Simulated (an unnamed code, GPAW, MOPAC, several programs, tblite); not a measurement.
**SiS2 (a single layer): cheap methods against density-functional theory**

Aim: run SiS2 as a single layer in vacuum through methods of unlike cost and see what each gets.

Program: MOPAC, tblite, GPAW, the unnamed code (versions at each run). Level of theory: no spin polarisation, static lattice; gaps from single points on the cell relaxed beforehand with r²SCAN. These are calculated values, not measurements.

### Step 1. Starting point

It takes space group P-3m1 (No. 164, trigonal). Conventional cell: a = 3.288 Å, b = 3.288 Å, c = 28.983 Å, α = 90.00°, β = 90.00°, γ = 120.00°. Around Si (site symmetry -3m) lie 6 S at 2.31 Å. S (site symmetry 3m) is surrounded by 3 Si at 2.31 Å.

Coordinates:

```
Si S
1.0
     3.28818    0.00000    0.00000
    -1.64409    2.84765    0.00000
     0.00000    0.00000   28.98311
Si S
1 2
Cartesian
  0.0000 0.0000 9.0000
  0.0000 1.8984 10.3112
  1.6441 0.9492 7.6888
```

The cell holds a single layer (1T monolayer) with vacuum along c; the form is built, and need not be the compound's stable one.

**Question.** The methods are PM6, PM7, GFN1-xTB (tblite), GFN2-xTB (tblite), PBE/single-zeta, coarse PBE, GLLB-SC, PBE, r2SCAN. What gap does r2SCAN give on this cell, and which other methods (full PBE left aside) come nearest to r2SCAN and farthest in gap?

```
                                      quantity                                       value
                                        r2SCAN                                 gap 1.80 eV
gap: nearest and farthest of the other methods  PBE/single-zeta (+0.26 eV), PM6 (+4.24 eV)
```

**Reading.** For the gap, of the 7 methods compared (full PBE left aside), PBE/single-zeta comes nearest to r2SCAN and PM6 is farthest. A minimal basis or a coarse cutoff and mesh shifts results by its own error, so closeness to r2SCAN can be chance. Cluster runs see only the k-points that fold onto the zone centre, so their gaps can miss the band edges. GLLB-SC is compared with its derivative discontinuity added. CPU times on this cell: r2SCAN (15 s). r2SCAN is a yardstick, not the truth: it usually gives gaps below the measured ones.

Hardware for the timed runs behind this: 1 to 2 threads of Arm Neoverse V2. The hosts were shared with other jobs. The unnamed code was a development build.
